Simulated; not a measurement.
# LuPO₄ (scheelite structure)

Computed with an electronic-structure code (plane waves, PAW, 420 eV cutoff): PBE, scalar-relativistic, no spin polarisation, Γ-centred 8×8×8 mesh, 0.05 eV Gaussian smearing; PAW files: the program's generated set soft_2.

```
CELL_PARAMETERS angstrom
-2.40187 2.40187 5.58031
2.40187 -2.40187 5.58031
2.40187 2.40187 -5.58031
ATOMIC_POSITIONS crystal
P 0.25000 0.75000 0.50000
P 0.50000 0.50000 0.00000
Lu 0.75000 0.25000 0.50000
Lu 0.00000 0.00000 0.00000
O 0.08009 0.95395 0.38612
O 0.56783 0.69396 0.61388
O 0.70395 0.81783 0.37387
O 0.44396 0.33009 0.62613
O 0.66991 0.29605 0.11388
O 0.18217 0.55604 0.88612
O 0.04605 0.43217 0.12613
O 0.30604 0.91991 0.87387
```

The compound is reported in the structure type of the start.

The cell above was scaled in volume, and shape and atoms were relaxed at each volume within its symmetry. Energies are counted from the cell above.

Cell and atoms are those of this level's equilibrium.

```tsv
V (Å³/atom)	ΔE (meV/atom)	P from the stress (GPa)
10.141	17.89	10.30
10.302	9.18	7.15
10.516	2.21	3.34
10.731	0.00	0.00
10.945	1.99	-2.93
11.160	7.62	-5.47
11.482	21.84	-8.61
11.804	41.33	-10.75
```

Question: Do the energies and the pressures agree? Compare −ΔE/ΔV between neighbouring points (1 meV/Å³ = 0.1602 GPa) with the mean of their pressures.

Answer: 
```
interval (Å³/atom)  −ΔE/ΔV (GPa)  mean P (GPa)
    10.14 to 10.30           8.7           8.7
    10.30 to 10.52           5.2           5.2
    10.52 to 10.73           1.6           1.7
    10.73 to 10.95          -1.5          -1.5
    10.95 to 11.16          -4.2          -4.2
    11.16 to 11.48          -7.1          -7.0
    11.48 to 11.80          -9.7          -9.7
```
They differ by 0.05 GPa at most.

Question: What do the two routes give for V0, B0 and B0′?

Answer: A third-order Birch–Murnaghan fit of the energies: V0 = 10.73 Å³/atom, B0 = 155 GPa, B0′ = 6.3. A polynomial of P in ln V, with B = −dP/d ln V at P = 0: V0 = 10.73 Å³/atom, B0 = 158 GPa, B0′ = 5.6. B0′ isn't converged to its last digit.

B0·V0 = 155.3 GPa × 10.73 Å³ = 10.40 eV/atom sets the scale: near the minimum ΔE ≈ ½ B0 V0 x², with x = V/V0 − 1, and a pressure of 1.6 GPa squeezes the volume by about 1 %. At the ends of the curve: x = −5.5 % predicts 15.6 meV/atom and the run gives 17.9; x = +10.0 % predicts 52.2 meV/atom and the run gives 41.3. The curve is steeper than the parabola on the compressed side and flatter on the expanded side: the bulk modulus rises with pressure.

No spin–orbit coupling, a notable omission for heavy elements.

Wall time of the runs with 12 atoms in the input, where recorded: PBE single point, 67 s; PBE fixed-volume relaxation (7 runs), 48 s to 2 min each. They ran on 4 threads of Intel Xeon Platinum 8259CL (Skylake/Cascade Lake). Launch command: `dft run input.yaml --threads 4 --pin off --max-ram 8192MiB --backend cpu --events-out ev --progress --plain --runs-dir out`. This isn't a like-for-like benchmark. The hosts were shared, so the times are rough. The program was a development build.
